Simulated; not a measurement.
Computed with DFT PBE, scalar-relativistic, plane waves, PAW. The final run on the 12-atom cell used 420 eV, a Γ-centred 6×6×4 mesh, 0.02 eV smearing and no spin polarisation.

The zero of energy is the elements' standard structures at the same level (O₂ as a molecule); no fitted shifts are applied.

Task: Propose a candidate for a monoclinic wide-gap insulator with formula SiO2, with a gap near 5.6 eV, a formation energy near −2.78 eV/atom and a density near 2.12 g/cm³, in a cell of 12 atoms.

Result: SiO2, space group Cc (No. 9). Si on its first site is surrounded by 4 O at 1.62–1.63 Å; Si on its second site is surrounded by 4 O at 1.62–1.63 Å; O on its first site has 2 Si at 1.62 Å; O on its second site is surrounded by 2 Si at 1.63 Å; 2 more sites not described.

```cif
data_structure
_symmetry_space_group_name_H-M 'Cc'
_symmetry_Int_Tables_number 9
_cell_length_a 8.7412
_cell_length_b 5.1489
_cell_length_c 8.8379
_cell_angle_alpha 90.000
_cell_angle_beta 108.957
_cell_angle_gamma 90.000
_cell_volume 376.21
loop_
_atom_site_label
_atom_site_type_symbol
_atom_site_symmetry_multiplicity
_atom_site_Wyckoff_symbol
_atom_site_fract_x
_atom_site_fract_y
_atom_site_fract_z
_atom_site_occupancy
Si1 Si 4 a 0.87501 0.22620 0.37589 1
Si2 Si 4 a 0.99960 0.73111 0.25069 1
O1 O 4 a 0.94186 0.43996 0.27756 1
O2 O 4 a 0.38622 0.55976 0.80216 1
O3 O 4 a 0.98428 0.76400 0.06356 1
O4 O 4 a 0.18698 0.78127 0.35934 1
```

| Item | Value |
| --- | --- |
| Volume per atom | 15.68 Å³ |
| Density | 2.12 g/cm³ |
| Energy over the elements | −2.785 eV/atom |
| Gap on the 6×6×4 mesh of the 12-atom cell | 5.55 eV |

The structure comes from a generated guess, relaxed at this level; another structure or a mixture of phases may lie lower. The answer needn't be unique; the calculation gave this one.

Kohn–Sham gaps at this level usually fall short of measured ones. A later test with randomly moved atoms came back to the same energy, though modes that don't fit the test's cell weren't probed.

Wall-clock times with 12 atoms in the input, where recorded: PBE single point, 2.6 s; PBE cell relaxation, 22 s. They ran on 4 threads of Arm Neoverse V1. Launch command: `dft run input.yaml --threads 4 --pin off --max-ram 8192MiB --backend cpu --events-out ev --progress --plain --runs-dir out`. This isn't a like-for-like benchmark. The hosts were shared with other jobs. The program was a development build.
